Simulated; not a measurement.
# Ba₆Lu₂W₃O₁₈ — 137Ba NMR of the central transition

Cell: a structure deposited in the COD whose atoms were relaxed with PBE, the cell held.

Space group R-3m:H (No. 166); a = 5.8490, c = 42.5650 Å, γ = 120.00°.

| site | Wyckoff | site symmetry | x | y | z |
| --- | --- | --- | --- | --- | --- |
| Ba1 | 6c | 3m | 0.0000 | 0.0000 | 0.1876 |
| Ba3 | 6c | 3m | 0.0000 | 0.0000 | 0.3638 |
| Ba5 | 6c | 3m | 0.0000 | 0.0000 | 0.0880 |
| Lu | 6c | 3m | 0.0000 | 0.0000 | 0.2752 |
| W9 | 3a | -3m | 0.0000 | 0.0000 | 0.0000 |
| W10 | 6c | 3m | 0.0000 | 0.0000 | 0.4490 |
| O12 | 18h | .m | 0.8405 | 0.1595 | 0.4701 |
| O18 | 18h | .m | 0.1767 | 0.8233 | 0.6926 |
| O24 | 18h | .m | 0.8450 | 0.1550 | 0.5818 |

One atom of each set is listed; the run and its k-mesh use a cell of 29 atoms with edges of 14.58, 14.58, 14.58 Å.

The numbers come from a DFT calculation (r2SCAN, plane waves and PAW, scalar-relativistic, 500 eV cutoff, Γ-centred 4×4×4 k-points, Fermi–Dirac smearing 0.02 eV).

137Ba has I = 3/2 and Q = 236.0 mb (Pyykkö 2018); at 9.4 T its Larmor frequency is ν₀ = 44.8 MHz (from the bare nuclear moment; shielding lowers the observed one by a per cent or two). Only the quadrupole interaction is simulated: positions count from each site's isotropic chemical shift, and shift anisotropy, dipolar and J coupling are left out, though they dominate static lines narrower than about 10 kHz.

Task: What does the 137Ba spectrum (static powder) show for each site?

Result: 

```csv
site,first shell,C_Q (MHz),η,P_Q (MHz),δ_QIS (ppm),breadth (kHz)
Ba1,12 O at 2.79–3.16 Å,1.23,0.00,1.23,-18.7,4.37
Ba3,12 O at 2.80–3.00 Å,-22.3,0.00,22.3,-6201,1446
Ba5,12 O at 2.72–3.08 Å,-0.445,0.00,0.445,-2.47,0.575
```

δ_QIS = −(ν_Q²/30ν₀²)[I(I+1) − 3/4](1 + η²/3) × 10⁶ ppm with ν_Q = 3|C_Q|/[2I(2I−1)]; it falls as 1/B₀² in ppm, and the breadth as 1/B₀ in kHz.

An axis of threefold or higher order runs through Ba1, Ba3 and Ba5, so V_zz lies along it and η is zero.

With ν_Q/ν₀ up to 0.25, terms beyond second order are no longer negligible.

The largest force is 0.5 eV/Å, so the atoms aren't at the calculated equilibrium and relaxing them would move these values. Without spin–orbit coupling (the program notes it for Ba) the gradients can shift by some per cent, and by up to a factor of two, as the program warns. The database positions were far from equilibrium, so the relaxed structure may not be the compound's real one.

Cost: the run behind this (29 atoms in its input) needed 4.5 min (wall time) on one thread of Arm Neoverse V2. Launch command: `dft run input.yaml --threads 1 --pin off --max-ram 3072MiB --backend cpu --events-out ev --progress --plain --runs-dir out`. The host was shared, so the time is rough. The program was a development build.
